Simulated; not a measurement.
**Energy ranking of Ge2Sb3Se structures**

The calculation used DFT PBE, scalar-relativistic, plane waves, PAW. Settings: cutoff 420 eV, Γ-centred meshes spaced at most about 0.3 Å⁻¹, and about 0.25 Å⁻¹ or finer for metals (2π included), Gaussian smearing. No spin polarisation.

The zero of energy is the elements' standard structures at the same level; no fitted shifts are applied.

These are static total energies at zero pressure. Only the structures computed here compete, so a lower one can exist. Weakly bound directions are ill-defined at this level, which has no dispersion term (P-4m2), and this can change margins and order among such cells. These runs have no spin–orbit coupling, which can matter for Sb. The reference form of Se is held partly by dispersion forces, which this level lacks.

Invented guesses were relaxed alike, and ends that match in structure were merged. ΔE counts from the first row. Coordination counts Ge or Sb atoms around Se (for each partner element, those within 1.25 times its shortest distance or 1.15 times the sum of covalent radii, where it is the nearest in units of that sum or under 1.3; the shortest distance is added where it exceeds 1.18 times the sum of covalent radii). The ends were matched against large subsets of the Crystallography Open Database and the Materials Project, so a missing match doesn't prove that a structure is unreported.

```
#           reached from  type and space group  atoms  Å³/atom     coordination  ΔE (meV/atom)  gap on mesh (eV)  in databases
1  Hf2SiAs3 type (P-4m2)       P-4m2 (No. 115)      6     25.8             Se 4              0              0.00      no match
2   Ba2H3Br type (P-3m1)       P-3m1 (No. 164)      6     24.0  Se 8 from 3.2 Å             39              0.00      no match
3            random cell      P6/mmm (No. 191)      6     28.2  Se 6 from 3.3 Å            156              0.00      no match
4            random cell      P4/mmm (No. 123)      6     31.8             Se 6            229              0.00      no match
5            random cell      I4/mmm (No. 139)      6     28.4             Se 2            243              0.00      no match
```

The lowest: Space group P-4m2 (No. 115), tetragonal, a = 4.028 Å, c = 9.552 Å. Ge is surrounded by 5 Sb at 2.91–2.95 Å; around Sb on a site of symmetry 2mm lie 5 Ge at 2.91–2.95 Å; Sb on a site of symmetry -4m2 has 4 Se at 2.85 Å; Se is surrounded by 4 Sb at 2.85 Å. Its energy over the elements is +0.20 eV/atom. A positive value: parting into the elements would lower its energy. An observed structure of this formula, if there is one, may be missing.

```cif
data_structure
_symmetry_space_group_name_H-M 'P-4m2'
_symmetry_Int_Tables_number 115
_cell_length_a 4.0283
_cell_length_b 4.0283
_cell_length_c 9.5524
_cell_angle_alpha 90.000
_cell_angle_beta 90.000
_cell_angle_gamma 90.000
_cell_volume 155.01
loop_
_atom_site_label
_atom_site_type_symbol
_atom_site_symmetry_multiplicity
_atom_site_Wyckoff_symbol
_atom_site_fract_x
_atom_site_fract_y
_atom_site_fract_z
_atom_site_occupancy
Ge1 Ge 2 g 0.50000 0.00000 0.69223 1
Sb1 Sb 2 g 0.50000 0.00000 0.38762 1
Sb2 Sb 1 a 0.00000 0.00000 0.00000 1
Se1 Se 1 b 0.50000 0.50000 0.00000 1
```

The second: Space group P-3m1 (No. 164), trigonal, a = 5.116 Å, c = 6.340 Å. Ge has 1 Sb at 2.83 Å, 3 Sb at 3.06 Å, 3 Se at 3.12 Å, 4 Sb at 3.51–3.66 Å and 3 Ge at 3.58 Å; around Sb on a site of symmetry 3m lie 1 Ge at 2.83 Å, 3 Ge at 3.06 Å, 3 Sb at 3.25 Å, 3 Se at 3.47 Å and 1 Ge at 3.51 Å; around Sb on a site of symmetry -3m lie 2 Se at 3.17 Å, 6 Sb at 3.25 Å and 6 Ge at 3.66 Å; around Se lie 6 Ge at 3.12 Å, 2 Sb at 3.17 Å and 6 Sb at 3.47 Å. The shortest distance is 2.85 Å (Sb–Se) in the first and 2.83 Å (Ge–Sb) in the second. Cells relaxed within their symmetry can be saddle points. Some structure types and database cells were kept out of the candidates from the start, so a known form may be missing.
